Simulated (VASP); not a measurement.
**From an unnamed-code input to VASP: AlP (strained zincblende)**

Unnamed-code input

```yaml
crystal:
  lattice:
    - [0.0242094445, 2.7396351161, 2.7396351161]
    - [2.7396351161, 0.0242094445, 2.7396351161]
    - [2.7396351161, 2.7396351161, 0.0242094445]
  atoms:
    - { symbol: Al, position: [0.0006503596, 0.0006503596, 0.0006503596] }
    - { symbol: P, position: [0.2493496404, 0.2493496404, 0.2493496404] }
kpoints:
  mp_grid: { grid: [8, 8, 8] }
  band_path:
    path:
      - [0.0, 0.0, 0.0]
      - [-0.5, -0.5, 0.0]
      - [-0.375, -0.375, 0.25]
      - [-0.375, 0.0, 0.375]
      - [0.0, 0.0, 0.5]
      - [-0.5, -0.25, 0.25]
    npoints: 1
hamiltonian:
  xc: r2scan
scf:
  occupations: { method: fixed }
  n_extra_bands: 4
output:
  forces: true
  stress: true
  eigenvalues: true
```

Q: Translate this input to VASP.

A: 

INCAR

```
PREC = Accurate
SIGMA = 0.01
NELM = 120
LCHARG = .FALSE.
ISMEAR = 0
ISIF = 2
ENCUT = 520
LWAVE = .FALSE.
NBANDS = 11
ALGO = Normal
NSW = 0
METAGGA = R2SCAN
IBRION = -1
LASPH = .TRUE.
LREAL = .FALSE.
EDIFF = 1E-7
```

KPOINTS

```
KPOINTS created by Atomic Simulation Environment
0
Gamma
8 8 8
0 0 0
```

KPOINTS_OPT

```
special points
6
Reciprocal
0.0000000000 0.0000000000 0.0000000000 1
-0.5000000000 -0.5000000000 0.0000000000 1
-0.3750000000 -0.3750000000 0.2500000000 1
-0.3750000000 0.0000000000 0.3750000000 1
0.0000000000 0.0000000000 0.5000000000 1
-0.5000000000 -0.2500000000 0.2500000000 1
```

POSCAR

```
Al P
 1.0000000000000000
     0.0242094445000000    2.7396351161000001    2.7396351161000001
     2.7396351161000001    0.0242094445000000    2.7396351161000001
     2.7396351161000001    2.7396351161000001    0.0242094445000000
 Al  P
   1   1
Cartesian
  0.0035792408960204  0.0035792408960204  0.0035792408960204
  1.3722906782789797  1.3722906782789797  1.3722906782789799
```

VASP ran with the recommended PBE PAW datasets (8 valence electrons in the cell). Other inputs would serve too.

```csv
,unnamed code,VASP
gap between bands v and c,1.86 eV,1.86 eV
least direct gap,3.96 eV,3.96 eV
pressure,1.2 GPa,0.9 GPa
```

Datasets and cutoffs are each program's own. VASP's cell holds 8 valence electrons and the unnamed code's 8. The unnamed code's stress includes a Pulay correction; VASP's doesn't.

Cost: the r2SCAN single point behind this (2 atoms in its input) took 2.2 min of wall time on one MPI rank of Intel Xeon Platinum 8488C. Command: `mpirun -np 1 vasp_std`. The host was shared with other jobs.
